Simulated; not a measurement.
All numbers below come from DFT PBE, scalar-relativistic, plane waves, PAW. All cells share a 420 eV cutoff and Γ-centred k meshes spaced at most about 0.3 Å⁻¹ (about 0.25 or finer for metals, 2π included). No spin polarisation.

Temperature and zero-point effects are left out.

Two forms of TePd2Se5 were relaxed alike.

A.

```
CELL_PARAMETERS angstrom
5.87694 0.00000 0.00000
0.78369 6.10332 0.00000
0.04226 0.03988 6.16227
ATOMIC_POSITIONS crystal
Te 0.00000 0.50000 0.00000
Pd 0.00000 0.00000 0.00000
Pd 0.50000 0.00000 0.50000
Se 0.39205 0.90247 0.13484
Se 0.60795 0.09753 0.86516
Se 0.12550 0.87960 0.61846
Se 0.87450 0.12040 0.38154
Se 0.50000 0.50000 0.00000
```

B.

```
CELL_PARAMETERS angstrom
3.86146 0.00000 0.00000
-1.93073 3.34412 0.00000
0.00000 0.00000 14.75452
ATOMIC_POSITIONS crystal
Te 0.00000 0.00000 0.00000
Pd 0.66667 0.33333 0.60658
Pd 0.33333 0.66667 0.39342
Se 0.66667 0.33333 0.88281
Se 0.33333 0.66667 0.11719
Se 0.00000 0.00000 0.50000
Se 0.33333 0.66667 0.68441
Se 0.66667 0.33333 0.31559
```

Task: Which would you expect to be lower, and how large is the difference?

Result: B is lower, by 17 meV/atom. A has space group P-1 (No. 2), 27.6 Å³/atom and no gap on its mesh; B has space group P-3m1 (No. 164), 23.8 Å³/atom and no gap. Counting Se atoms around Pd and Te (those within 1.25 times the shortest such distance or 1.15 times the sum of covalent radii, 1.27 where that leaves under three; a plus sign parts nearer from farther groups), A has Te 2+2, Pd 4 and B has Te 6, Pd 6. A holds Se–Se chains (shortest 2.44 Å); in B the shortest Se–Se distance is 3.52 Å. In A, Te is surrounded by 2 Se at 2.94 Å, 2 Pd at 3.08 Å, 2 Se at 3.44 Å and 2 Se at 3.69 Å; Pd on its first site is surrounded by 4 Se at 2.45–2.55 Å and 2 Te at 3.08 Å; around Se on a site of symmetry 1 lie 2 Pd at 2.44–2.45 Å, 2 Se at 2.48–2.62 Å, 4 Se at 3.37–3.63 Å and 1 Te at 3.69 Å; 3 more sites not described. In B, Te has 6 Se at 2.82 Å; Pd has 3 Se at 2.51 Å and 3 Se at 2.73 Å; around Se on a site of symmetry 3m lie 3 Te at 2.82 Å; 2 more sites not described. Both come from invented guesses. The lowest form computed isn't among them: it has space group Cmcm (No. 63), 22.7 Å³/atom and lies 15 meV/atom below the best shown.

For metals, differences of a few meV/atom aren't resolved. No dispersion correction is applied, so the spacing and binding between layers, chains or molecules are poorly described (P-3m1), and this can change margins and order among such cells. Spin–orbit coupling, which can matter for Te, is left out. Cells relaxed within their symmetry can be saddle points. Some candidate types were left out of the draw beforehand, so a known form may be missing.
